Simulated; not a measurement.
⁴⁹Ti nuclear quadrupole resonance in ThTi2O6

Cell: a structure deposited in the COD, its atoms then relaxed with PBE in this cell.

Space group C2/c (No. 15); a = 10.7990, b = 8.5700, c = 5.1920 Å, β = 115.29°.

| site | Wyckoff | site symmetry | x | y | z |
| --- | --- | --- | --- | --- | --- |
| Th | 4e | 2 | 0.5000 | 0.6884 | 0.7500 |
| Ti | 8f | 1 | 0.2705 | 0.0819 | 0.5623 |
| O7 | 8f | 1 | 0.3622 | 0.0903 | 0.9718 |
| O11 | 8f | 1 | 0.8636 | 0.9591 | 0.8455 |
| O15 | 8f | 1 | 0.6395 | 0.7581 | 0.5308 |

One atom of each set is listed; the run and its k-mesh use a cell of 18 atoms with edges of 6.89, 6.89, 5.19 Å.

Level of theory: DFT, r2SCAN, plane waves and PAW, scalar-relativistic, 500 eV cutoff, Γ-centred 4×4×5 k-points, Fermi–Dirac smearing 0.02 eV.

⁴⁹Ti: I = 7/2, Q = 247.0 mb (year-2017 value). Static lattice, zero field.

Question: Predict the zero-field ⁴⁹Ti lines of each site.

Answer: For I = 7/2 and η = 0 the lines are |C_Q|/14 times 1, 2 and 3; η shifts the lowest up most. At large η the states mix, and weaker lines appear at sums of the main ones; lines under 5 % of the strongest are left out.

```csv
site,atoms,V_zz (10²¹ V/m²),C_Q (MHz),η,line frequencies (MHz)
Ti,4,-2.93,-17.5,0.80,"2.28, 2.84, 3.50, 5.12"
```

Question: And for ⁴⁷Ti (I = 5/2, Q = 302.0 mb) on Ti?

Answer: C_Q scales with Q to -21.4 MHz, with lines at 4.94, 5.85, 10.8 MHz.

Hardware: 1 thread of Intel Xeon Platinum 8559C (Emerald Rapids) (x86_64; 90 cores open to the job, memory cap 3.0 GiB, no GPU), a shared host with a load of 0.8 a core. Wall time 92 s, CPU time 92 s, peak memory 1.4 GiB.
